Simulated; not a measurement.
Computed with DFT PBE, scalar-relativistic, plane waves, PAW. All cells share a 420 eV cutoff and Γ-centred k meshes spaced about 0.3 Å⁻¹ or finer (0.25 for metals, 2π included). No spin polarisation.

These are static total energies at zero pressure.

Two forms of Be2CdSe3 were relaxed alike.

A.

```
CELL_PARAMETERS angstrom
5.82191 -3.36701 0.00000
5.82191 3.36701 0.00000
0.00000 0.00000 6.32447
ATOMIC_POSITIONS crystal
Be 0.16870 0.48598 0.50699
Be 0.48598 0.16870 0.00699
Be 0.83130 0.51402 0.00699
Be 0.51402 0.83130 0.50699
Cd 0.17685 0.82315 0.00363
Cd 0.82315 0.17685 0.50362
Se 0.54420 0.83651 0.86475
Se 0.16349 0.45580 0.86475
Se 0.78701 0.21299 0.92289
Se 0.45580 0.16349 0.36475
Se 0.83651 0.54420 0.36475
Se 0.21299 0.78701 0.42289
```

B.

```
CELL_PARAMETERS angstrom
-1.91427 5.81127 2.79374
1.91427 -5.81127 2.79374
1.91427 5.81127 -2.79374
ATOMIC_POSITIONS crystal
Be 0.32932 0.00111 0.32821
Be 0.67290 0.00111 0.67179
Cd 0.00801 0.00801 0.00000
Se 0.68189 0.18189 0.50000
Se 0.46682 0.27893 0.18788
Se 0.09105 0.27893 0.81212
```

Question: Which is lower in energy, and by how much?

Answer: A is lower, by 16 meV/atom. A has Be and Cd ordered on wurtzite sites, space group Cmc2_1 (No. 36), 20.7 Å³/atom and a gap of 2.35 eV on its mesh; B has Be and Cd ordered on zinc blende sites, space group Imm2 (No. 44), 20.7 Å³/atom and a gap of 2.00 eV. In A, Be has 4 Se at 2.25–2.27 Å; Cd is surrounded by 4 Se at 2.66–2.67 Å; Se on a site of symmetry 1 has 3 Be at 2.25–2.27 Å and 1 Cd at 2.67 Å; 1 more site not described. In B, around Be lie 4 Se at 2.24–2.29 Å; around Cd lie 4 Se at 2.64–2.66 Å; Se on a site of symmetry mm2 has 2 Be at 2.24 Å and 2 Cd at 2.64 Å; 1 more site not described. Both come from trial cells of a structure search.

Kohn–Sham gaps at this level usually fall short of measured ones. With atoms moved at random, A came back. B had no clear such test and can be a saddle point.

Timing: of two of the runs behind this (PBE cell relaxation; inputs of 6 to 12 atoms), the shorter took 3.8 min of wall time and the longer 8.3 min, on one thread of Arm Neoverse V1. Launch command: `dft run input.yaml --threads 1 --pin off --max-ram 2560MiB --backend cpu --events-out ev --progress --plain --runs-dir out`. The hosts were shared, and the program was a development build.
